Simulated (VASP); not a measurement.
CuCl in VASP 6.6.1, relaxation

INCAR

```
NSW = 40
EDIFFG = -5E-3
SIGMA = 0.02
LASPH = .TRUE.
ENCUT = 600
ISIF = 3
NBANDS = 16
EDIFF = 1E-7
LWAVE = .FALSE.
LCHARG = .FALSE.
IBRION = 2
IVDW = 12
GGA = PS
NELM = 97
PREC = Accurate
ISMEAR = -1
LREAL = .FALSE.
```

KPOINTS

```
KPOINTS created by Atomic Simulation Environment
0
Gamma
6 6 6
0 0 0
```

POSCAR

```
Cu Cl
 1.0000000000000000
     0.0000000000000000    2.5691621960613538    2.5691621960613533
     2.5691621960613538    0.0000000000000000    2.5691621960613533
     2.5691621960613538    2.5691621960613538   -0.0000000000000000
 Cu  Cl
   1   1
Cartesian
  0.0000000000000000  0.0000000000000000  0.0000000000000000
  2.5691621960613533  2.5691621960613533  2.5691621960613529
```

The recommended PBE PAW datasets give the neutral cell 18 valence electrons.

Command

```
mpirun -np 1 vasp_std
```

OSZICAR

```
N       E                     dE             d eps       ncg     rms          rms(c)
DAV:   1     0.118396691582E+03    0.11840E+03   -0.96138E+03   512   0.160E+03
DAV:   2     0.195899215280E+01   -0.11644E+03   -0.10593E+03   560   0.289E+02
DAV:   3    -0.672842661005E+01   -0.86874E+01   -0.85413E+01   688   0.774E+01
DAV:   4    -0.690768237754E+01   -0.17926E+00   -0.17903E+00   600   0.107E+01
DAV:   5    -0.691407945842E+01   -0.63971E-02   -0.63969E-02   736   0.224E+00    0.821E+00
DAV:   6    -0.679339723409E+01    0.12068E+00   -0.15907E+00   632   0.299E+01    0.381E+00
DAV:   7    -0.672028841195E+01    0.73109E-01   -0.49384E-01   536   0.177E+01    0.257E+00
DAV:   8    -0.671589742597E+01    0.43910E-02   -0.11842E-02   808   0.184E+00    0.453E-01
DAV:   9    -0.671569995883E+01    0.19747E-03   -0.22661E-03   760   0.877E-01    0.104E-01
DAV:  10    -0.671570580396E+01   -0.58451E-05   -0.19584E-04   784   0.248E-01    0.241E-02
...
   2 F= -.73574917E+01 E0= -.73574917E+01  d E =-.973949E-01
       N       E                     dE             d eps       ncg     rms          rms(c)
DAV:   1    -0.674547140194E+01   -0.52400E-03   -0.37596E-02   512   0.390E+00    0.404E-01
DAV:   2    -0.674373599989E+01    0.17354E-02   -0.15824E-02   512   0.322E+00    0.132E-01
DAV:   3    -0.674314215891E+01    0.59384E-03   -0.24631E-03   512   0.145E+00    0.663E-02
DAV:   4    -0.674308447959E+01    0.57679E-04   -0.20747E-04   744   0.153E-01    0.322E-02
DAV:   5    -0.674307678466E+01    0.76949E-05   -0.88191E-06   760   0.636E-02    0.126E-02
DAV:   6    -0.674307488144E+01    0.19032E-05   -0.25974E-06   776   0.179E-02    0.276E-03
DAV:   7    -0.674307481045E+01    0.70981E-07   -0.69766E-08   352   0.295E-03
   3 F= -.73575675E+01 E0= -.73575675E+01  d E =-.974708E-01
```

From OUTCAR

```
k-points           NKPTS =     16   k-points in BZ     NKDIM =     16   number of bands    NBANDS=     16

   NELECT =      18.0000    total number of electrons

   dimension x,y,z NGX =    30 NGY =   30 NGZ =   30
   dimension x,y,z NGXF=    60 NGYF=   60 NGZF=   60

  energy-cutoff  :      600.00
  volume of cell :       30.15
      direct lattice vectors                 reciprocal lattice vectors
    -0.000000000  2.470273929  2.470273929    -0.202406702  0.202406702  0.202406702
     2.470273929 -0.000000000  2.470273929     0.202406702 -0.202406702  0.202406702
     2.470273929  2.470273929 -0.000000000     0.202406702  0.202406702 -0.202406702

 k-points in reciprocal lattice and weights: KPOINTS created by Atomic Simulation Env
   0.00000000  0.00000000  0.00000000       0.005
   0.16666667  0.00000000  0.00000000       0.037
   0.33333333  0.00000000  0.00000000       0.037
   0.50000000  0.00000000  0.00000000       0.019
   0.16666667  0.16666667  0.00000000       0.028
   0.33333333  0.16666667  0.00000000       0.111
   0.50000000  0.16666667  0.00000000       0.111
  -0.33333333  0.16666667  0.00000000       0.111
   ...

 E-fermi :   7.0342

 k-point     1 :       0.0000    0.0000    0.0000
  band No.  band energies     occupation
      1     -11.1912      2.00000
      2       2.9368      2.00000
      3       2.9368      2.00000
      4       2.9368      2.00000
      5       4.6815      2.00000
      6       4.6815      2.00000
      7       4.6815      2.00000
      8       4.7274      2.00000
      9       4.7274      2.00000
     10       7.2985      0.00000
     11      16.1320      0.00000
     12      16.1320      0.00000
     13      16.1320      0.00000
     14      19.1169      0.00000
     15      19.4439      0.00000
     16      19.4439      0.00000

 k-point     2 :       0.1667    0.0000    0.0000
  band No.  band energies     occupation
      1     -10.9631      2.00000
      2       1.3841      2.00000
      3       2.3932      2.00000
      4       2.3932      2.00000
      5       4.8016      2.00000
      6       4.8016      2.00000
      7       4.8795      2.00000
      8       5.3782      2.00000
      9       5.3782      2.00000
     10       8.7071      0.00000
     11      14.4052      0.00000
     12      15.5972      0.00000
     13      15.5972      0.00000
     14      17.5849      0.00000
     15      17.5850      0.00000
     16      19.1990      0.00000

 k-point     3 :       0.3333    0.0000    0.0000
  band No.  band energies     occupation
      1     -10.4408      2.00000
      2      -0.6537      2.00000
      3       1.7292      2.00000
      4       1.7292      2.00000
      5       5.0449      2.00000
      6       5.0449      2.00000
      7       5.1416      2.00000
      8       6.3121      2.00000
      9       6.3121      2.00000
     10       9.8414      0.00000
     11      13.6161      0.00000
     12      13.6161      0.00000
     13      13.6403      0.00000
     14      18.9899      0.00000
     15      18.9899      0.00000
     16      19.0998      0.00000

 ...

  Total       0.00222     0.00222     0.00222     0.00000     0.00000    -0.00000
  in kB       0.11786     0.11786     0.11786     0.00000     0.00000    -0.00000
  external pressure =        0.12 kB  Pullay stress =        0.00 kB

 POSITION                                       TOTAL-FORCE (eV/Angst)
 -----------------------------------------------------------------------------------
      0.00000      0.00000      0.00000         0.000000     -0.000000     -0.000000
      2.47027      2.47027      2.47027        -0.000000      0.000000      0.000000
 -----------------------------------------------------------------------------------
    total drift:                               -0.000000      0.000000      0.000000

  FREE ENERGIE OF THE ION-ELECTRON SYSTEM (eV)
  ---------------------------------------------------
  free  energy   TOTEN  =        -7.3575675373 eV

  energy  without entropy=       -7.3575675173  energy(sigma->0) =       -7.35756753
```

```json
{"ionic step": "1", "ΔE (meV/atom)": "0.0", "volume (Å³)": "33.92", "largest force (eV/Å)": "0.000", "pressure (GPa)": "-7.34", "electronic steps": "13"}
{"ionic step": "2", "ΔE (meV/atom)": "-48.7", "volume (Å³)": "30.24", "largest force (eV/Å)": "0.000", "pressure (GPa)": "-0.26", "electronic steps": "14"}
{"ionic step": "3", "ΔE (meV/atom)": "-48.7", "volume (Å³)": "30.15", "largest force (eV/Å)": "0.000", "pressure (GPa)": "0.01", "electronic steps": "7"}
```

It converged. Results: relaxed cell vector lengths 3.493, 3.493, 3.493 Å; relaxed cell volume 30.15 Å³.

 The volume moved far on the plane waves of the start cell, so a restart from CONTCAR is due.

On sound settings the PBEsol relaxation ends at 31.40 Å³.

The run took about 33 s on one core of a shared host (Intel Xeon Platinum 8488C) and held 0.18 GiB at most.
